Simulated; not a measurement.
PdS2 in the fluorite structure, relaxed with r2SCAN. Space group Fm-3m (No. 225), cubic; conventional cell a = 5.956 Å, 17.61 Å³ an atom. Around Pd lie 8 S at 2.58 Å; around S lie 4 Pd at 2.58 Å.

```cif
data_structure
_symmetry_space_group_name_H-M 'Fm-3m'
_symmetry_Int_Tables_number 225
_cell_length_a 5.9560
_cell_length_b 5.9560
_cell_length_c 5.9560
_cell_angle_alpha 90.000
_cell_angle_beta 90.000
_cell_angle_gamma 90.000
_cell_volume 211.28
loop_
_atom_site_label
_atom_site_type_symbol
_atom_site_symmetry_multiplicity
_atom_site_Wyckoff_symbol
_atom_site_fract_x
_atom_site_fract_y
_atom_site_fract_z
_atom_site_occupancy
Pd1 Pd 4 a 0.00000 0.00000 0.00000 1
S1 S 8 c 0.25000 0.75000 0.75000 1
```

The questions ask for values computed with an electronic-structure code on this geometry. (Calculated; non-magnetic; the phase may be known or hypothetical.)

Given (8×8×8 mesh): r2SCAN gives no gap: the lowest nominally empty band dips 0.48 eV below the top of the last filled one (its bottom at Γ–X (0.20 of the way from Γ), the top at X), so the cell is a metal or semimetal at this level.

(1) Estimate the gap with LDA on 8×8×8.

(2) How does the gap change from r2SCAN to PBE (8×8×8)?

(3) How does the gap change from r2SCAN to PBE+SOC (8×8×8)?

(4) Roughly how does the cost of the LDA run (8×8×8) compare with r2SCAN's (8×8×8)?

(5) What do these levels agree on?

Answers

(1) With LDA the bands overlap by 0.50 eV (counted from 1, band 15 peaks at X and band 16 bottoms out at Γ–X (0.20 of the way from Γ)): no gap.

(2) With PBE the bands overlap by 0.48 eV (counted from 1, band 15 peaks at X and band 16 bottoms out at Γ–X (0.20 of the way from Γ)): no gap.

(3) PBE+SOC gives no gap: the lowest nominally empty band dips 0.54 eV below the top of the last filled one (its bottom at Γ–L (0.25 of the way from Γ), the top at X), so the cell is a metal or semimetal at this level. Spin-orbit coupling itself accounts for -0.06 eV.

(4) About 0.3 times as much (2.2 core-seconds against 6 core-seconds, on a shared machine).

(5) No level opens a gap, but no hybrid is among them, and semilocal functionals can close a real gap.

Only the levels marked +SOC include spin-orbit coupling.

Where an edge lies off the special points, it is a point of the mesh or the k point where a search put PBE's edge or least direct gap, reused for the other functionals, whose own edges may lie a little apart; PBE's own value is read along its path and can be a few hundredths of an eV high.
